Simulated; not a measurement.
The calculation used DFT PBE, scalar-relativistic, plane waves, PAW. Settings: cutoff 420 eV, Γ-centred meshes spaced at most about 0.3 Å⁻¹, and about 0.25 Å⁻¹ or finer for metals (2π included), Gaussian smearing. No spin polarisation.

These are static total energies at zero pressure.

Compare these two cells of BPd4, each relaxed at this level.

1.

```
CELL_PARAMETERS angstrom
2.85534 0.00000 0.00000
0.00000 4.36279 0.00000
0.00000 0.00000 5.88724
ATOMIC_POSITIONS crystal
B 0.50000 0.00000 0.86061
Pd 0.50000 0.50000 0.87561
Pd 0.00000 0.50000 0.33346
Pd 0.00000 0.00000 0.61633
Pd 0.50000 0.00000 0.19100
```

2.

```
CELL_PARAMETERS angstrom
-2.68560 2.68560 2.68560
2.68560 -2.68560 2.68560
2.68560 2.68560 -2.68560
ATOMIC_POSITIONS crystal
B 0.00000 0.00000 0.00000
Pd 0.43323 0.43323 0.43323
Pd 0.56676 0.00000 0.00000
Pd 0.00000 0.00000 0.56676
Pd 0.00000 0.56676 0.00000
```

Problem. Which would you expect to be lower, and how large is the difference?

Solution. Cell 1 is lower, by 70 meV/atom. Cell 1 has space group Pmm2 (No. 25), 14.7 Å³/atom and no gap on its mesh; cell 2 has space group I-43m (No. 217), 15.5 Å³/atom and no gap. Counting Pd atoms around B (those within 1.25 times the shortest such distance or 1.15 times the sum of covalent radii), cell 1 has B 5 and cell 2 has B 4. The denser one is the lower, and pressure would at first widen the difference. In cell 1, B has 3 Pd at 1.95–2.03 Å and 2 Pd at 2.18 Å; around Pd on its first site lie 2 B at 2.18 Å and 10 Pd at 2.86–3.05 Å; Pd on its second site is surrounded by 8 Pd at 2.74–2.86 Å and 2 Pd at 3.05 Å; 2 more sites not described. In cell 2, B has 4 Pd at 2.02 Å and 4 Pd at 2.64 Å; around Pd lie 1 B at 2.02 Å, 1 B at 2.64 Å and 6 Pd at 2.73 Å. Origin: cell 1, reached from a Materials Project cell; cell 2, invented. The lowest form computed isn't among them: it has space group P-6m2 (No. 187), 14.3 Å³/atom and lies 92 meV/atom below the best shown.

Cells relaxed within their symmetry can be saddle points. Some candidate types were left out of the draw beforehand, so a known form may be missing.
